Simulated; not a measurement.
Method: DFT PBE, scalar-relativistic, plane waves, PAW. All cells share a 420 eV cutoff and Γ-centred k meshes spaced at most about 0.3 Å⁻¹ (about 0.25 or finer for metals, 2π included). No spin polarisation.

These are static total energies at zero pressure.

Two relaxed structures of Al3N:

A. Space group Cmmm (No. 65), orthorhombic, a = 2.800 Å, b = 5.774 Å, c = 7.217 Å. Around Al on a site of symmetry mm2 lie 2 N at 1.92 Å and 5 Al at 2.62–2.80 Å; around Al on a site of symmetry mmm lie 6 Al at 2.69–2.80 Å; N is surrounded by 4 Al at 1.92 Å.

B. Space group P6_3/mcm (No. 193), hexagonal, a = 4.874 Å, c = 5.228 Å. Al has 2 N at 2.06 Å; around N lie 6 Al at 2.06 Å and 2 N at 2.61 Å.

Question: Which form is favoured at zero pressure, and by what margin per atom?

Answer: B is lower, by 30 meV/atom. A has space group Cmmm (No. 65), 14.6 Å³/atom and no gap on its mesh; B has space group P6_3/mcm (No. 193), 13.4 Å³/atom and no gap. Counting Al atoms around N (those within 1.25 times the shortest such distance or 1.15 times the sum of covalent radii), A has N 4 and B has N 6. The denser one is the lower, and pressure would at first widen the difference. Both come from invented guesses. The lowest form computed isn't among them: it has space group P1 (No. 1), 15.0 Å³/atom and lies 113 meV/atom below the best shown.

The k mesh leaves some 4 meV/atom of noise in the energy of each metallic cell. Cells relaxed within their symmetry can be saddle points. Some types were kept out of the candidates beforehand, so the set may lack a known form.
